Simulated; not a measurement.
Input

```yaml
crystal:
  lattice:
    - [0.0, 2.8833232263, 2.8833232263]
    - [2.8833232263, 0.0, 2.8833232263]
    - [2.8833232263, 2.8833232263, 0.0]
  atoms:
    - { symbol: Pd, position: [0.125, 0.125, 0.125], spin: -0.424 }
    - { symbol: Pd, position: [0.875, 0.875, 0.875], spin: -0.424 }
hamiltonian:
  xc: blyp
  pseudopotentials:
    kind: paw
    paw:
      Pd: "pseudopotentials/Pd.paw"
basis:
  ecutwfc: 420
  fft_grid_basis: typed
kpoints:
  mp_grid: { grid: [10, 10, 10], shift: [0, 0, 0] }
magnetization:
  spin_polarized: true
scf:
  occupations: { method: fermi_dirac, width: 0.05 }
  lower_state_search: "off"
output:
  stress: true
```

and its output:

```
Engine: dft, aarch64-unknown-linux-gnu
Pseudopotentials: kind: paw
Pseudopotential: Pd, paw, valence charge 18, recommended cutoff 420 eV (normal) 
Functional definition: BLYP
  parameter beta = 0.0042
  parameter a = 0.04918
  parameter b = 0.132
  parameter c = 0.2533
  parameter d = 0.349
  exchange = b88_x(beta = beta)
  correlation = lyp_c(a = a, b = b, c = c, d = d)
Crystal: 2 atoms, lattice volume = 47.941 Å³
Basis set: ecut = 420 eV, 941 PW (Γ), exchange–correlation on 60×60×60 points (8 copies of the dense FFT grid, shifted against one another)
Bands: 23, of which v1, the nominal top of the filled ones, is band 18 counted from 1 (17 counted from 0)
Symmetry: 48 space group operations
Space group: Fd-3m (ITA 227), of the structure as read, at distance tolerance 3.6e-5 Å
Magnetic group: BNS 227.128 (UNI 1630), of the structure as read, at distance tolerance 3.6e-5 Å
k-points: 47 of 1000
Non-local potential: Pd, projectors of the file, l = 0: 2, l = 1: 2, l = 2: 2, l = 3: 1
PAW form: soft (Blöchl's): semilocal exchange-correlation on the pseudo side does not see the compensation charge
PAW frozen core: Pd, regenerated for the run's functional, and the local potential with it (the file was generated under x = pbe(κ = 0.804, μ = 0.2195149727645171), c = pbe(β = 0.06672455060314922))
PAW one-centre angular grid: Pd, 590 points (default); XC on 64 Gauss nodes
Initial density: superposition of atomic densities (chi_scale 0.1, normalization cell)
Starting moments: Σ|m| = 0.848 μB on 2 of 2 sites
Initial wavefunctions: pseudopotential atomic-orbital guess
Functional: x = b88, c = lyp
SCF iter   1: F=—  HF=-13975.697552 eV  |F-HF|=—  |Δ(HF+E_count)|=         —  Δρ=6.48e-2 (↑6.39e-2 ↓6.48e-2)  dr2=9.57e0  dr2_m=4.69e-3  M=-0.816 μB ∫|m|=0.828 μB  β_m=1.00  ethr=3.10e-3  ⟨swp⟩=5.8  Hψ=9075  notcnv=0
SCF iter   2: F=—  HF=-13974.069924 eV  |F-HF|=—  |Δ(HF+E_count)|=    1.63e0  Δρ=3.34e-2 (↑3.34e-2 ↓2.68e-2)  dr2=2.19e0  dr2_m=7.03e-3  M=-0.950 μB ∫|m|=0.966 μB  β_m=1.00  ethr=3.10e-3  ⟨swp⟩=2.2  Hψ=4310  notcnv=0
SCF iter   3: F=—  HF=-13973.597777 eV  |F-HF|=—  |Δ(HF+E_count)|=   4.72e-1  Δρ=1.05e-2 (↑1.05e-2 ↓1.04e-2)  dr2=1.01e-1  dr2_m=2.94e-4  M=-0.907 μB ∫|m|=0.936 μB  β_m=0.30  ethr=3.10e-3  ⟨swp⟩=2.3  Hψ=3778  notcnv=0
SCF iter   4: F=—  HF=-13973.580188 eV  |F-HF|=—  |Δ(HF+E_count)|=   1.76e-2  Δρ=1.99e-3 (↑1.46e-3 ↓1.99e-3)  dr2=2.30e-3  dr2_m=3.38e-4  M=-0.890 μB ∫|m|=0.923 μB  β_m=0.30  ethr=2.81e-4  ⟨swp⟩=2.0  Hψ=4698  notcnv=0  defer=6
SCF iter   5: F=—  HF=-13973.579931 eV  |F-HF|=—  |Δ(HF+E_count)|=   2.57e-4  Δρ=1.10e-3 (↑1.10e-3 ↓8.28e-4)  dr2=4.04e-4  dr2_m=2.06e-4  M=-0.887 μB ∫|m|=0.920 μB  β_m=0.30  ethr=6.38e-6  ⟨swp⟩=2.9  Hψ=3926  notcnv=0  defer=6
SCF iter   6: F=—  HF=-13973.581010 eV  |F-HF|=—  |Δ(HF+E_count)|=   1.08e-3  Δρ=5.35e-4 (↑5.35e-4 ↓4.60e-4)  dr2=8.69e-6  dr2_m=1.07e-4  M=-0.886 μB ∫|m|=0.920 μB  β_m=0.30  ethr=1.12e-6  ⟨swp⟩=2.1  Hψ=3558  notcnv=0  defer=6
SCF iter   7: F=—  HF=-13973.581130 eV  |F-HF|=—  |Δ(HF+E_count)|=   1.20e-4  Δρ=3.67e-4 (↑3.67e-4 ↓3.50e-4)  dr2=5.37e-7  dr2_m=5.60e-5  M=-0.885 μB ∫|m|=0.920 μB  β_m=0.30  ethr=2.41e-8  ⟨swp⟩=2.2  Hψ=3411  notcnv=0  defer=6
SCF iter   8: F=—  HF=-13973.581190 eV  |F-HF|=—  |Δ(HF+E_count)|=   6.04e-5  Δρ=2.62e-4 (↑2.59e-4 ↓2.62e-4)  dr2=1.54e-7  dr2_m=2.98e-5  M=-0.885 μB ∫|m|=0.920 μB  β_m=0.30  ethr=1.49e-9  ⟨swp⟩=2.0  Hψ=3892  notcnv=0  defer=6
Mixer restart at iter 8: flushing history
spin-set hold released at iteration 8 (site moments contracting): the magnetisation degrees of freedom join the quasi-Newton model from the next iteration; the mixer history was flushed
SCF iter   9: F=—  HF=-13973.581321 eV  |F-HF|=—  |Δ(HF+E_count)|=   1.31e-4  Δρ=1.98e-4 (↑1.98e-4 ↓1.87e-4)  dr2=3.06e-8  dr2_m=1.62e-5  M=-0.885 μB ∫|m|=0.920 μB  β_m=0.65  ethr=4.28e-10  ⟨swp⟩=2.0  Hψ=3891  notcnv=0  defer=6
SCF iter  10: F=—  HF=-13973.581354 eV  |F-HF|=—  |Δ(HF+E_count)|=   3.23e-5  Δρ=3.41e-5 (↑3.41e-5 ↓2.25e-5)  dr2=1.05e-6  dr2_m=1.29e-7  M=-0.884 μB ∫|m|=0.920 μB  β_m=0.58  ethr=8.49e-11  ⟨swp⟩=3.0  Hψ=5450  notcnv=0  defer=6
SCF iter  11: F=—  HF=-13973.581353 eV  |F-HF|=—  |Δ(HF+E_count)|=   1.49e-7  Δρ=1.98e-5 (↑1.98e-5 ↓1.30e-5)  dr2=1.95e-7  dr2_m=7.21e-8  M=-0.884 μB ∫|m|=0.920 μB  β_m=0.61  ethr=8.49e-11  ⟨swp⟩=3.1  Hψ=4735  notcnv=0  defer=6
iter 12 did not close the SCF: its close was put off for a magnetic moment that had not settled (scf_convergence_deferred on its scf_iter line)
SCF iter  12: F=-13973.581353 eV  HF=-13973.581353 eV  |F-HF|=1.61e-9  |Δ(HF+E_count)|=   1.15e-8  Δρ=7.84e-6 (↑7.84e-6 ↓4.10e-6)  dr2=1.06e-8  dr2_m=1.32e-8  M=-0.884 μB ∫|m|=0.920 μB  β_m=0.81  ethr=8.49e-11  ⟨swp⟩=3.8  Hψ=6201  notcnv=0
SCF iter  13: F=-13973.581353 eV  HF=-13973.581353 eV  |F-HF|=2.29e-10  |Δ(HF+E_count)|=   9.20e-9  Δρ=1.54e-6 (↑1.54e-6 ↓8.75e-7)  dr2=2.30e-10  dr2_m=5.42e-10  M=-0.884 μB ∫|m|=0.920 μB  ethr=2.96e-11  ⟨swp⟩=1.0  Hψ=6756  notcnv=0
SCF 1 converged in 13 iterations: F = -13973.581353 eV  dr2 = 2.30e-10
SCF converged after 13 iterations
Magnetization: -0.8838 μB (17.5581 up, 18.4419 down)
Absolute magnetization: 0.9196 μB (∫|ρ↑−ρ↓|, with the PAW one-centre terms)
Spin contamination: 0.0041 ħ² per cell (⟨S²⟩ above its minimum at these occupations)
Per-site moments (μB) at R_I (Å): [(-0.43087957197114085, 1.030025354035222), (-0.4308795719711408, 1.030025354035222)]
Free energy (F): -13973.581353 eV
Harris-Foulkes:  -13973.581353 eV  (|F-HF|=2.29e-10)
Internal energy: -13973.545096 eV  (E = F + TS)
E sigma→0 (E₀):  -13973.563225 eV
Entropy (-TS):   -0.036257 eV (-18.129 meV/atom)
Fermi energy:    10.765946 eV
--- Per-component energies (eV) ---
  E_band       = -590.594954
  E_kinetic    = 1029.090041
  E_local      = -5437.289400  (includes V_loc(G=0)·N_el)
  E_nonlocal   = 432.848120
  E_hartree    = 2227.343718
  E_xc         = -330.217371
  E_vxc        = -413.039268  (∫ρ·V_xc dr)
  E_paw        = -7537.324116  (= ΣΔE_a)
  E_vpaw       = -656.891085  (= ΣTr[D̂ρ^β])
  E_aug_tail   = 0.000364  (compensation charges beyond the density's cutoff)
  E_ewald      = -4358.170109
  E_core_change = 0.173656  (= ΣΔE_core)
  E_smearing   = -0.036257  (= −TS)
  E_closure    = -0.000000  (closes the sum)
  Σ components = -13973.581353   (vs F -13973.581353, Δ=0.00e0)
--- Stress (GPa, compression-positive) ---
        5.923071      -0.000000      -0.000000
       -0.000000       5.923071       0.000000
       -0.000000      -0.000000       5.923071
  P = ⅓ Tr σ = 5.9231 GPa (59.231 kbar)
```

Time and hardware: the BLYP equation of state behind this (2 atoms in its input) took 3.8 s of wall time on 2 threads (processor not recorded). The program was a development build.
